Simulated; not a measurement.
# Cs2HfBr6: the cost of one run

Method: DFT, r2SCAN, no spin polarisation, plane waves, PAW.

### Step 1. The structure

Symmetry: Fm-3m, No. 225, cubic system. Conventional cell: a = 10.948 Å, b = 10.948 Å, c = 10.948 Å, α = 90.00°, β = 90.00°, γ = 90.00°. Br (site symmetry 4mm) has 1 Hf at 2.67 Å as nearest neighbours. Hf (site symmetry m-3m) has 6 Br at 2.67 Å as nearest neighbours. Around Cs (site symmetry -43m) lie 12 Br at 3.87 Å.

Its coordinates follow in the input file.

The first density is read from a saved solution for the starting cell.

### Step 2. The relaxation

input.yaml

```yaml
crystal:
  lattice:
    - [0.0, 5.473977, 5.473977]
    - [5.473977, 0.0, 5.473977]
    - [5.473977, 5.473977, 0.0]
  atoms:
    - { symbol: Br, position: [0.7563, 0.2437, 0.2437] }
    - { symbol: Br, position: [0.2437, 0.7563, 0.2437] }
    - { symbol: Br, position: [0.2437, 0.7563, 0.7563] }
    - { symbol: Br, position: [0.7563, 0.2437, 0.7563] }
    - { symbol: Br, position: [0.2437, 0.2437, 0.7563] }
    - { symbol: Br, position: [0.7563, 0.7563, 0.2437] }
    - { symbol: Hf, position: [0.0, 0.0, 0.0] }
    - { symbol: Cs, position: [0.25, 0.25, 0.25] }
    - { symbol: Cs, position: [0.75, 0.75, 0.75] }
  symmetry: { tolerance: 0.0003 }
kpoints:
  mp_grid: { grid: [4, 4, 4], shift: [0, 0, 0] }
magnetization:
  spin_polarized: false
scf:
  occupations: { method: fermi_dirac }
  lower_state_search: "off"
hamiltonian:
  pseudopotentials: { kind: paw }
  xc: r2scan
basis:
  ecutwfc: 500
  fft_grid_basis: typed
relax:
  max_steps: 80
  cell: { p_target: 0.0 }
output:
  forces: true
  stress: true
  eigenvalues: true
  bader: true
  populations: true
  elf: true
  write_potential: true
  volumetric_format: npy
  dos:
    e_range: [-12, 8]
    de: 0.05
    projected: { site_lists: { Br: [Br], Cs: [Cs], Hf: [Hf] } }
checkpoint:
  read: saved_state
```

Launch:

```sh
dft run input.yaml --threads 2 --pin off --max-ram 3584MiB --backend cpu --events-out ev --progress --plain --runs-dir out
```

What time and memory should one allow on 2 threads of Intel Xeon Platinum 8175M at 2.50GHz (Skylake/Cascade Lake), shared host?

About 3 min, with a peak of 1.7 GiB.
